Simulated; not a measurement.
Free-standing sheet of GdSeBr, relaxed with PBE+U+D3(BJ):

```
Gd Se Br
1.0
     4.16176    0.00000    0.00000
    -2.08088    3.60419    0.00000
     0.00000    0.00000   32.00000
Gd Se Br
1 1 1
Direct
  0.00000 0.00000 0.50451
  0.33333 0.66667 0.54805
  0.66667 0.33333 0.44744
```

All runs: unnamed code, plane waves and PAW. First level: PBE+U+D3(BJ), scalar-relativistic. Cutoff 420 eV; k points 6×6×1 on the computed 3-atom cell (Γ-centred); Gaussian smearing, width 0.02 eV; U_eff Gd 6.00 eV on the f shells (Löwdin-orthogonalised atomic orbitals); collinear spin with starting moments 7.7 0.0 0.0 μB. The sheet is isolated along c (Coulomb cut-off).

| Quantity | Value |
| --- | --- |
| Band gap on the sampled k points | 2.88 eV |
| Least direct gap | 3.03 eV |
| Ionisation potential from the Kohn-Sham band edge | 7.13 eV (top face), 6.30 eV (bottom face) |
| Electron affinity from the Kohn-Sham band edge | 4.24 eV (top face), 3.42 eV (bottom face) |
| Moment | 7.00 μB per cell |

Question: What does r2SCAN give at the same atoms (6×6×1 mesh, 500 eV)?

Answer: Band gap on the sampled k points 3.12 eV; least direct gap 3.12 eV (nearly direct); ionisation potential from the Kohn-Sham band edge 7.49 eV (top face), 6.54 eV (bottom face); electron affinity from the Kohn-Sham band edge 4.37 eV (top face), 3.42 eV (bottom face); moment 7.00 μB per cell.

The state reached may not be the lowest one. Spin-orbit coupling is left out, which matters for the bands of heavy elements. Without a Hubbard U the f levels lie too near the Fermi level, so gaps, band edges and the localisation of f electrons are unreliable. The sheet is a generated trial structure of the 1T type, which may not exist. Semilocal functionals without U can misjudge the magnetic state of such a slab.

Wall-clock times with 3 atoms in the input: PBE+U+D3(BJ) cell relaxation, 19 s; r2SCAN single point, 43 s. They ran on 4 threads of Arm Neoverse V1. Launch command: `dft run input.yaml --threads 4 --pin off --max-ram 10240MiB --backend cpu --events-out ev --progress --plain --runs-dir out`. Each time covers all that its run computed. The hosts were shared, and the program was a development build.
